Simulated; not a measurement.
Computed with DFT PBE, scalar-relativistic, plane waves, PAW. All cells share a 420 eV cutoff and Γ-centred k meshes spaced about 0.3 Å⁻¹ or finer (0.25 for metals, 2π included). These runs have no spin polarisation.

These are static total energies at zero pressure.

Two relaxed structures of LaNiBN:

1.

```
La Ni B N
1.0
     4.17581    0.00000    0.00000
    -2.08790    3.61635    0.00000
     0.00000    0.00000   10.07441
La Ni B N
2 2 2 2
Direct
  0.00000 0.00000 0.25833
  0.00000 0.00000 0.74167
  0.33333 0.66667 0.95081
  0.66667 0.33333 0.04919
  0.33333 0.66667 0.13614
  0.66667 0.33333 0.86386
  0.33333 0.66667 0.27720
  0.66667 0.33333 0.72280
```

2.

```
La Ni B N
1.0
     3.74351    0.00000    0.00000
    -1.87175    3.24197    0.00000
     0.00000    0.00000    4.80819
La Ni B N
1 1 1 1
Direct
  0.00000 0.00000 0.88361
  0.33333 0.66667 0.35011
  0.66667 0.33333 0.30933
  0.66667 0.33333 0.59986
```

Task: Which is lower in energy, and by how much?

Result: Cell 2 is lower, by 95 meV/atom. Cell 1 has space group P-3m1 (No. 164), 19.0 Å³/atom and no gap on its mesh; cell 2 has space group P3m1 (No. 156), 14.6 Å³/atom and no gap. Counting B, La or Ni atoms around N (for each partner element, those within 1.25 times its shortest distance or 1.15 times the sum of covalent radii, where it is the nearest in units of that sum or under 1.3; a plus sign parts groups by distance over the sum of covalent radii), cell 1 has N 4 and cell 2 has N 4+3. The denser one is the lower, and pressure would at first widen the difference. In cell 1, around La lie 3 N at 2.42 Å, 3 B at 2.71 Å and 3 Ni at 3.20 Å; Ni is surrounded by 1 B at 1.87 Å, 3 B at 2.57 Å, 3 Ni at 2.61 Å and 3 La at 3.20 Å; B has 1 N at 1.42 Å, 1 Ni at 1.87 Å, 3 Ni at 2.57 Å and 3 La at 2.71 Å; N has 1 B at 1.42 Å and 3 La at 2.42 Å. In cell 2, La is surrounded by 3 N at 2.56 Å, 3 B at 2.98 Å, 3 Ni at 3.11 Å and 3 Ni at 3.35 Å; around Ni lie 3 B at 2.17 Å, 3 N at 2.47 Å, 3 La at 3.11 Å and 3 La at 3.35 Å; B has 1 N at 1.40 Å, 3 Ni at 2.17 Å and 3 La at 2.98 Å; around N lie 1 B at 1.40 Å, 3 Ni at 2.47 Å and 3 La at 2.56 Å. Both come from trial cells of a structure search, whose lowest cell (P4/nmm, 13.1 Å³/atom) lies 0.43 eV/atom below the lower of the two. The part of the Crystallography Open Database at hand lists LaNiBN in space group No. 129, which no cell shown has.

A magnetic state wasn't ruled out in cells without spin, among them P-3m1. Trial moments fell under 0.15 μB along the way in P3m1; another start might hold them. Cells relaxed within their symmetry can be saddle points. Some candidate types were left out of the draw beforehand, so a known form may be missing.

Cost: 5 of the runs behind this (inputs of 4 to 8 atoms; 1 unconverged or failed) lasted 80 s to 5.9 min of wall time each (median 3.5 min), on one thread of Arm Neoverse V1. Launch command: `dft run input.yaml --threads 1 --pin off --max-ram 2560MiB --backend cpu --events-out ev --progress --plain --runs-dir out`. The hosts were shared, so the times are rough. The program was a development build.
